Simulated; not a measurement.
## MgSe under changes of volume

One of the cells (20.496 Å³/atom); the others are scaled copies at fixed shape and fractional positions:

```xyz
2
Lattice="3.4480 0.0000 0.0000 0.0000 3.4480 0.0000 0.0000 0.0000 3.4480" Properties=species:S:1:pos:R:3 pbc="T T T"
Mg    0.0000    0.0000    0.0000
Se    1.7240    1.7240    1.7240
```

The cell was built by a generator and needn't be a form met in nature.

```yaml
Program: an electronic-structure code
Functional: PBE
Potentials_or_basis: built-in PAW
Cutoff: "420 eV (not typed: the program's choice for these potentials)"
k_mesh: 8 × 8 × 8
Occupations: fermi-dirac, width 0.05 eV
Spin: no spin polarisation
```

| volume (Å³/atom) | energy over the lowest point (meV/atom) | pressure (GPa) |
| --- | --- | --- |
| 19.266 | 14.22 | 3.9 |
| 19.676 | 6.06 | 2.5 |
| 20.086 | 1.46 | 1.2 |
| 20.496 | 0.00 | 0.0 |
| 20.906 | 1.45 | -1.1 |
| 21.316 | ? | ? |
| 21.726 | 12.11 | -3.0 |

Q: What does the run at 21.316 Å³/atom give?

A: Energy over the lowest point 5.58 meV/atom; pressure -2.1 GPa.

Worked out: A Birch-Murnaghan fit of order 3 (a polynomial in V^(-2/3)) to the other rows has its minimum at 20.49 Å³/atom with B0 = V·E''(V) = 57 GPa and B' = 3.6. It gives 5.57 meV/atom at 21.316 Å³/atom, against the run's 5.58, and -dE/dV = -2.1 GPa, against -2.1.

Energies are extrapolated to zero smearing.

Run times: 7 timed runs behind this (PBE single point; inputs of 2 atoms) took 0.87 to 0.97 s of wall time each (median 0.92 s), on one thread of Intel Xeon at 2.3 GHz. Launch command: `dft run input.yaml --threads 1 --pin off --max-ram 3584MiB --backend cpu --events-out ev --progress --plain --runs-dir out`. The hosts were shared with other jobs. The program was a development build.
